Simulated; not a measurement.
The calculation used DFT PBE, scalar-relativistic, plane waves, PAW. Settings: cutoff 420 eV, Γ-centred meshes spaced at most about 0.3 Å⁻¹, and about 0.25 Å⁻¹ or finer for metals (2π included), Gaussian smearing. No spin polarisation.

Temperature and zero-point effects are left out.

Two forms of SrPd₅ were relaxed alike.

A.

```cif
data_structure
_symmetry_space_group_name_H-M 'P6/mmm'
_symmetry_Int_Tables_number 191
_cell_length_a 5.4597
_cell_length_b 5.4597
_cell_length_c 4.4339
_cell_angle_alpha 90.000
_cell_angle_beta 90.000
_cell_angle_gamma 120.000
_cell_volume 114.46
loop_
_atom_site_label
_atom_site_type_symbol
_atom_site_symmetry_multiplicity
_atom_site_Wyckoff_symbol
_atom_site_fract_x
_atom_site_fract_y
_atom_site_fract_z
_atom_site_occupancy
Sr1 Sr 1 a 0.00000 0.00000 0.00000 1
Pd1 Pd 2 c 0.66667 0.33333 0.00000 1
Pd2 Pd 3 g 0.50000 0.00000 0.50000 1
```

B.

```cif
data_structure
_symmetry_space_group_name_H-M 'R-3m:H'
_symmetry_Int_Tables_number 166
_cell_length_a 5.2111
_cell_length_b 5.2111
_cell_length_c 15.9664
_cell_angle_alpha 90.000
_cell_angle_beta 90.000
_cell_angle_gamma 120.000
_cell_volume 375.49
loop_
_atom_site_label
_atom_site_type_symbol
_atom_site_symmetry_multiplicity
_atom_site_Wyckoff_symbol
_atom_site_fract_x
_atom_site_fract_y
_atom_site_fract_z
_atom_site_occupancy
Sr1 Sr 3 a 0.00000 0.00000 0.00000 1
Pd1 Pd 9 d 0.83333 0.66667 0.16667 1
Pd2 Pd 6 c 0.33333 0.66667 0.24909 1
```

Task: Which form is favoured at zero pressure, and by what margin per atom?

Result: A is lower, by 0.33 eV/atom. A has the CaCu5 type, space group P6/mmm (No. 191), 19.1 Å³/atom and no gap on its mesh; B has space group R-3m (No. 166), 20.9 Å³/atom and no gap. Counting all near atoms (those within 1.25 times the shortest distance at each site; a plus sign parts nearer from farther groups; a slash parts the counts of unlike sites), A has Sr 6+12, Pd 8/6+6 and B has Sr 12, Pd 1+6/4+6. The denser one is the lower, and pressure would at first widen the difference. In A, Sr is surrounded by 6 Pd at 3.15 Å and 12 Pd at 3.52 Å; Pd on a site of symmetry -6m2 is surrounded by 6 Pd at 2.72 Å, 3 Sr at 3.15 Å and 3 Pd at 3.15 Å; Pd on a site of symmetry mmm is surrounded by 8 Pd at 2.72–2.73 Å and 4 Sr at 3.52 Å. In B, around Sr lie 6 Pd at 3.06 Å and 6 Pd at 3.30 Å; Pd on a site of symmetry 2/m has 4 Pd at 2.61 Å, 4 Pd at 2.92 Å and 2 Sr at 3.06 Å; around Pd on a site of symmetry 3m lie 1 Pd at 2.63 Å, 6 Pd at 2.92 Å and 3 Sr at 3.30 Å. Origin: A, reached from a cell as deposited in COD, among other starts; B, invented.

Cells relaxed within their symmetry can be saddle points.
